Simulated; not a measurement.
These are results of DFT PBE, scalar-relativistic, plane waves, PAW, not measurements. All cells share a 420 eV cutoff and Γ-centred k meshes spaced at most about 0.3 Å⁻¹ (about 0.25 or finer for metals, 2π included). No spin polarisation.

Temperature and zero-point effects are left out.

Two forms of Te4W were relaxed alike.

A.

```
CELL_PARAMETERS angstrom
6.70651 0.00000 0.00000
0.00000 6.70651 0.00000
0.00000 0.00000 6.80731
ATOMIC_POSITIONS crystal
Te 0.86219 0.30994 0.50000
Te 0.13781 0.30994 0.00000
Te 0.30994 0.86219 0.00000
Te 0.13781 0.69006 0.50000
Te 0.30994 0.13781 0.50000
Te 0.69006 0.86219 0.50000
Te 0.69006 0.13781 0.00000
Te 0.86219 0.69006 0.00000
W 0.00000 0.00000 0.75000
W 0.00000 0.00000 0.25000
```

B.

```
CELL_PARAMETERS angstrom
6.51733 0.00000 0.00000
-0.00098 6.87832 0.00000
-0.27130 -0.91164 6.86642
ATOMIC_POSITIONS crystal
Te 0.69504 0.48425 0.86704
Te 0.67568 0.01846 0.14788
Te 0.14476 0.03939 0.31781
Te 0.30496 0.51575 0.13296
Te 0.88315 0.53369 0.28919
Te 0.11685 0.46631 0.71081
Te 0.85524 0.96061 0.68219
Te 0.32432 0.98154 0.85211
W 0.99986 0.21280 0.00049
W 0.00014 0.78720 0.99951
```

Question: Which would you expect to be lower, and how large is the difference?

Answer: B is lower, by 62 meV/atom. A has space group P4/mcc (No. 124), 30.6 Å³/atom and no gap on its mesh; B has space group P-1 (No. 2), 30.8 Å³/atom and no gap. Counting Te atoms around W (those within 1.25 times the shortest such distance or 1.15 times the sum of covalent radii), A and B both have W 8. B holds Te–Te units of three or more atoms (shortest 2.99 Å); in A the shortest Te–Te distance is 3.15 Å, near bonding range too. Origin: A, invented; B, invented, then shaken at random and relaxed again.

These runs have no spin–orbit coupling, which can matter for Te and W. Cells relaxed within their symmetry can be saddle points.
